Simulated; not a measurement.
## Ti6Ge5 at a changed volume: ⁷³Ge nuclear quadrupole resonance

Cell: a diffraction structure from the COD, relaxed with PBE at fixed cell and then changed (volume scaled by 1.04, ions relaxed).

Space group Ibam (No. 72); a = 8.0587, b = 17.1376, c = 5.3019 Å.

```
site  Wyckoff  site symmetry       x       y       z
 Ti1       8j            ..m  0.1125  0.1414  0.0000
 Ti5       8j            ..m  0.2418  0.4373  0.0000
 Ti9       8g            .2.  0.5000  0.8085  0.2500
Ge13       8j            ..m  0.2998  0.2893  0.0000
Ge17       8j            ..m  0.4022  0.0684  0.0000
Ge21       4a            222  0.0000  0.0000  0.7500
```

One atom of each set is listed; the run and its k-mesh use a cell of 22 atoms with edges of 9.83, 9.83, 9.83 Å.

Computed with an electronic-structure code: DFT, PBE, plane waves and PAW, scalar-relativistic, 420 eV cutoff, Γ-centred 8×8×8 k-points, Fermi–Dirac smearing 0.05 eV.

⁷³Ge: I = 9/2, Q = -196.0 mb (year-2017 value). Static lattice, zero field.

Problem. Predict the zero-field ⁷³Ge lines of each site.

Solution. For I = 9/2 and η = 0 the lines are |C_Q|/24 times 1, 2, 3 and 4; η shifts the lowest up most. At large η the states mix, and weaker lines appear at sums of the main ones; lines under 5 % of the strongest are left out.

| site | atoms | V_zz (10²¹ V/m²) | C_Q (MHz) | η | line frequencies (MHz) |
| --- | --- | --- | --- | --- | --- |
| Ge13 | 4 | -10.82 | 51.3 | 0.57 | 4.06, 5.22, 5.99, 8.32 |
| Ge17 | 4 | -10.92 | 51.8 | 0.13 | 2.45, 4.23, 6.45, 8.61 |
| Ge21 | 2 | -9.73 | 46.1 | 0.92 | 4.50, 4.89, 6.60, 7.14, 9.39 |

At Ge17 V_zz points along its shortest bond, to Ti (within 11°).

The run finds no gap above 0.1 eV (a metal, or nearly one), so the gradients can move by 10 % or more with the k-mesh.

Time and hardware: a run of the calculation behind this (22 atoms in its input) took 5.1 min (wall time) on 4 threads of Arm Neoverse V1, with a peak memory of 5 GiB. Launch command: `dft run input.yaml --threads 4 --pin off --max-ram 8192MiB --backend cpu --events-out ev --progress --plain --runs-dir out`. The host was shared, so the time is rough. The program was a development build.
